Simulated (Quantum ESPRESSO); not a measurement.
Crystal: TiMo.

```
Ti Mo
1.0
     3.16491    0.00000    0.00000
     0.00000    3.16491    0.00000
     0.00000    0.00000    3.16491
Ti Mo
1 1
Direct
  0.50000 0.50000 0.50000
  0.00000 0.00000 0.00000
```

The cell was built by a generator and needn't be a form met in nature.

| Item | Value |
| --- | --- |
| Program | Quantum ESPRESSO 7.5 |
| Task | phonons |
| Functional | PBE |
| Potentials or basis | JTH 2.0 PBE |
| Cutoff | 707 eV |
| Density cutoff | 4245 eV |
| k mesh | 7 × 7 × 7 |
| Occupations | cold, width 0.2 eV |
| Spin | no spin polarisation |
| Mixing beta | 0.5 |
| Most SCF iterations | 120 |
| SCF threshold | 4e-10 Ry |

Task: What is the highest optical frequency at the zone centre?

Result: 239 cm⁻¹, a mode of symmetry T1u (IR).

Optical modes at Γ, degenerate ones joined:
| cm⁻¹ | components | symmetry | active in |
| --- | --- | --- | --- |
| 239 | 3 | T1u | IR |

Caveat: the mesh is thin for the phonons of a metal.

Time and hardware: the PBE phonon run behind this needed 5.4 min of wall time on one thread of Arm Neoverse V1. The host was shared, so the time is rough.
